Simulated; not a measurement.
# Nb2CCl2: the cost of one run

Computed with an electronic-structure code (DFT PBE+D3(BJ), scalar-relativistic, plane waves, PAW, unless a step's input says otherwise).

18 further runs of the same task are left out: 18 set aside as unsound or not needed.

## 1. Starting point

Symmetry: P-3m1, No. 164, trigonal system. Conventional cell: a = 3.160 Å, b = 3.160 Å, c = 35.889 Å, α = 90.00°, β = 90.00°, γ = 120.00°. Nb (site symmetry 3m) is surrounded by 3 C at 2.08 Å and 3 Cl at 2.47 Å. C (site symmetry -3m) is surrounded by 6 Nb at 2.08 Å. Cl (site symmetry 3m) has 3 Nb at 2.47 Å as nearest neighbours.

As a file:

```
CELL_PARAMETERS angstrom
3.16000 0.00000 0.00000
-1.58000 2.73664 0.00000
0.00000 0.00000 35.88908
ATOMIC_POSITIONS crystal
Nb 0.33333 0.66667 0.50149
Nb 0.66667 0.33333 0.44587
C 0.00000 0.00000 0.47368
Cl 0.66667 0.33333 0.54769
Cl 0.33333 0.66667 0.39968
```

This is the geometry of the first run shown, built on a cell relaxed beforehand with the same method.

## 2. What is varied

Atoms count from 1 in the order of the input.

The lattice constant and the thickness of a sheet are varied, nothing relaxed.

- lattice constant a of the sheet (both vectors scaled alike): 7 values from 3.095 to 3.490 Å
- thickness: height of Cl4 above Cl5, all heights scaled alike: 7 values from 5.312 to 6.211 Å

Nothing else is relaxed. Points are written as (first, second).

## 3. The run at (3.160 Å, 5.312 Å)

Along c the cell is not periodic, so the sheet has no images above or below.

File input.yaml:

```yaml
crystal:
  lattice:
    - [3.16, 0.0, 0.0]
    - [-1.58, 2.736640276, 0.0]
    - [0.0, 0.0, 35.8890763664]
  atoms:
    - { symbol: Nb, position: [0.3333333333, 0.6666666667, 0.5014930573] }
    - { symbol: Nb, position: [0.6666666667, 0.3333333333, 0.4458704149] }
    - { symbol: C, position: [0.0, 0.0, 0.4736817361] }
    - { symbol: Cl, position: [0.6666666667, 0.3333333333, 0.5476875415] }
    - { symbol: Cl, position: [0.3333333333, 0.6666666667, 0.3996759307] }
  periodic: [true, true, false]
basis:
  ecutwfc: 420
kpoints:
  mp_grid: { grid: [12, 12, 1] }
hamiltonian:
  xc: pbe
  dispersion: d3bj
scf:
  occupations: { method: gaussian, width: 0.1 }
output:
  forces: true
  stress: true
  eigenvalues: true
```

The run is started by

```sh
$ dft run input.yaml --threads 1 --pin off --max-ram 3072MiB --backend cpu --events-out ev --progress --plain --runs-dir out
```

**Question.** How long does this run take on 1 thread of Arm Neoverse V1, shared host, and how much memory does it need?

About 15 s, with a peak of 0.54 GiB.
